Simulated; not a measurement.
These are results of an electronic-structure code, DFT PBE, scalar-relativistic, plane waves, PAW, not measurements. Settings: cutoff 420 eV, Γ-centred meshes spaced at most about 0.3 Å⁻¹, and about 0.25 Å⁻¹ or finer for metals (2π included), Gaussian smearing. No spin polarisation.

Formation energies are uncorrected and refer to the elements' standard structures at the same level.

These are static total energies at zero pressure. The comparison covers the computed candidates alone. Weakly bound directions are ill-defined at this level, which has no dispersion term. The reference form of Se is held partly by dispersion forces, which this level lacks.

A search for ZrPd2Se5 gave 4 distinct relaxed structures. Coordination counts Se atoms around Pd and Zr (those within 1.25 times the shortest such distance or 1.15 times the sum of covalent radii, 1.27 where that leaves under three). Cells relaxed within their symmetry can be saddle points.

Question: Which structure of ZrPd2Se5 came out lowest?

Answer: The one with space group P-3m1 (No. 164), reached from: a cell proposed by chemical analogy. It has a = 3.765 Å, c = 15.749 Å, 24.2 Å³/atom, no gap on the mesh. Zr is surrounded by 6 Se at 2.70 Å; Pd is surrounded by 3 Se at 2.49 Å and 3 Se at 2.72 Å; Se on a site of symmetry 3m is surrounded by 3 Pd at 2.49 Å; Se on a site of symmetry -3m is surrounded by 6 Pd at 2.72 Å; 1 more site not described. Its energy over the elements is −0.62 eV/atom. A negative formation energy is needed for stability but isn't enough: competing phases decide. An observed structure of this formula, if there is one, may be missing.

```xyz
8
Lattice="3.7650 0.0000 0.0000 -1.8825 3.2606 0.0000 0.0000 0.0000 15.7488" Properties=species:S:1:pos:R:3 pbc="T T T"
Zr    0.0000    0.0000    0.0000
Pd    0.0000    2.1737    6.2357
Pd    1.8825    1.0869    9.5131
Se    1.8825    1.0869    5.0208
Se    0.0000    2.1737   10.7280
Se    0.0000    0.0000    7.8744
Se    0.0000    2.1737    1.6001
Se    1.8825    1.0869   14.1487
```

Question: How much higher is the Cmcm structure with 25.2 Å³/atom and coordination Zr 6, Pd 6 (reached from: a cell proposed by chemical analogy)?

Answer: 85 meV/atom. It has no gap on its mesh.

Question: How much higher is the Pmmn structure with 24.6 Å³/atom and coordination Zr 6, Pd 5 (reached from: a cell proposed by chemical analogy)?

Answer: 23 meV/atom. It has no gap on its mesh.

Some candidate types were left out of the draw beforehand, so a known form may be missing.
